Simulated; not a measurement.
Method: DFT PBE, scalar-relativistic, plane waves, PAW. Each cell gets a short relaxation within its symmetry: 420 eV, a coarse mesh through Γ, smearing of 0.2 eV, at most 16 steps to 0.08 eV/Å and 0.8 GPa. Magnetic atoms start with parallel moments. Energies are free energies per atom, good to about 0.1 eV/atom between metallic cells, end volumes are rough, and groups of ends are read at 0.1 Å.

Two trial cells of ZrCrC5, not yet relaxed:

Cell 1.

```
CELL_PARAMETERS angstrom
3.80000 0.00000 0.00000
0.00000 3.80000 0.00000
0.00000 0.00000 6.10000
ATOMIC_POSITIONS crystal
Zr 0.00000 0.00000 0.00000
Cr 0.00000 0.00000 0.50000
C 0.50000 0.00000 0.61000
C 0.50000 0.00000 0.39000
C 0.00000 0.50000 0.61000
C 0.00000 0.50000 0.39000
C 0.50000 0.50000 0.00000
```

Cell 2.

```
CELL_PARAMETERS angstrom
2.90000 0.00000 0.00000
-1.45000 2.51147 0.00000
0.00000 0.00000 11.80000
ATOMIC_POSITIONS crystal
Zr 0.33333 0.66667 0.00000
Cr 0.00000 0.00000 0.20500
C 0.33333 0.66667 0.74000
C 0.00000 0.00000 0.74000
C 0.33333 0.66667 0.41000
C 0.66667 0.33333 0.41000
C 0.66667 0.33333 0.11000
```

Question: Compare their energies before and after the relaxation.

Answer: As given, cell 2 is lower by 0.57 eV/atom. Relaxed, cell 2 is lower by 0.74 eV/atom, so the order holds. Cell 1 goes from P4/mmm at 12.6 Å³/atom to P4/mmm at 10.0 Å³/atom and gains 0.25 eV/atom. Cell 2 goes from P3m1 at 12.3 Å³/atom to P3m1 at 9.9 Å³/atom and gains 0.42 eV/atom. The closest pair in cell 1 goes from C–C at 1.34 Å to C–C at 1.39 Å. The closest pair in cell 2 goes from C–C at 1.67 Å to C–C at 1.54 Å. At the end: counting C atoms around Cr and Zr (those within 1.25 times the shortest such distance or 1.15 times the sum of covalent radii; a plus sign parts nearer from farther groups), cell 1 has Zr 12, Cr 8 and cell 2 has Zr 4+3, Cr 3. Cell 1 holds C–C pairs (shortest 1.39 Å); cell 2 holds C–C nets (shortest 1.54 Å).

Weakly bound directions are ill-defined at this level, which has no dispersion term (P3m1), and this can change margins and order among such cells. Other magnetic orders may lie lower.

Run times: of two of the runs behind this (PBE cell relaxation; inputs of 7 atoms), the shorter needed 1.9 min of wall time and the longer 3.9 min, on one thread of Intel Xeon at 2.5 GHz (Skylake/Cascade Lake). Launch command: `dft run input.yaml --threads 1 --pin off --max-ram 2560MiB --backend cpu --events-out ev --progress --plain --runs-dir out`. The hosts were shared, and the program was a development build.
